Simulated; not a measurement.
These are results of an electronic-structure code, DFT PBE, scalar-relativistic, plane waves, PAW, and for the lanthanide a 4f-in-core norm-conserving potential, not measurements. All cells share a 690 eV cutoff and Γ-centred k meshes spaced about 0.3 Å⁻¹ or finer (0.25 for metals, 2π included). No spin polarisation.

Relaxed structures of TmSn4Br, with energies over the first row. Coordination counts Sn or Tm atoms around Br (for each partner element, those within 1.25 times its shortest distance or 1.15 times the sum of covalent radii, where it is the nearest in units of that sum or under 1.3; a plus sign parts groups by distance over the sum of covalent radii).

```json
{"#": "1", "form": "P6/mmm", "sites": "Tm 1a; Sn 4h; Br 1b", "V (Å³/atom)": "26.7", "coordination": "Br 2", "ΔE (meV/atom)": "0"}
{"#": "2", "form": "P-6m2", "sites": "Tm 1a; Sn 1c, 3k; Br 1e", "V (Å³/atom)": "28.9", "coordination": "Br 3", "ΔE (meV/atom)": "1"}
{"#": "3", "form": "P6/mmm", "sites": "Tm 1a; Sn 2c, 2d; Br 1b", "V (Å³/atom)": "28.6", "coordination": "Br 2+6", "ΔE (meV/atom)": "84"}
{"#": "4", "form": "P6mm", "sites": "Tm 1a; Sn 3c, 1a; Br 1a", "V (Å³/atom)": "49.9", "coordination": "Br 1", "ΔE (meV/atom)": "182"}
```

A further structure, relaxed alike:

```
CELL_PARAMETERS angstrom
0.00000 4.37190 4.37190
4.37190 0.00000 4.37190
4.37190 4.37190 0.00000
ATOMIC_POSITIONS crystal
Tm 0.25000 0.25000 0.25000
Sn 0.87473 0.87473 0.37580
Sn 0.87473 0.37580 0.87473
Sn 0.37580 0.87473 0.87473
Sn 0.87473 0.87473 0.87473
Br 0.50000 0.50000 0.50000
```

Question: Where does it fall in the ranking, and at what energy?

Answer: It falls between rows 3 and 4, 103 meV/atom above row 1, with space group F-43m (No. 216) and 27.9 Å³/atom. The shortest distance is 3.08 Å (Sn–Sn) in this cell and 3.05 Å (Tm–Br and Sn–Sn) in row 1. Around Tm lie 12 Sn at 3.63 Å and 4 Br at 3.79 Å; around Sn lie 6 Sn at 3.08–3.10 Å, 3 Br at 3.62 Å and 3 Tm at 3.63 Å; Br is surrounded by 12 Sn at 3.62 Å and 4 Tm at 3.79 Å.

For metals, differences of a few meV/atom aren't resolved. No dispersion correction is applied, so the spacing and binding between layers, chains or molecules are poorly described (P6mm), and this can change margins and order among such cells. Row 1 has imaginary phonons (to 62i cm⁻¹ on its k mesh, which matters in a metal), so it may be a saddle point. Other cells relaxed within their symmetry can be saddle points.

The lanthanide is trivalent by construction, without f bands, f moments or other valences.

Wall times, where recorded: PBE cell relaxation (5 runs, 6 atoms), 39 to 88 s each on one thread; PBE phonon run, 3.4 min on 3 threads. They ran on AMD EPYC 9R45 (Zen 5). Launch command of the longest: `dft run input.yaml --threads 3 --pin off --max-ram 8448MiB --backend cpu --events-out ev --progress --plain --runs-dir out`. This isn't a like-for-like benchmark. The hosts were shared, and the program was a development build.
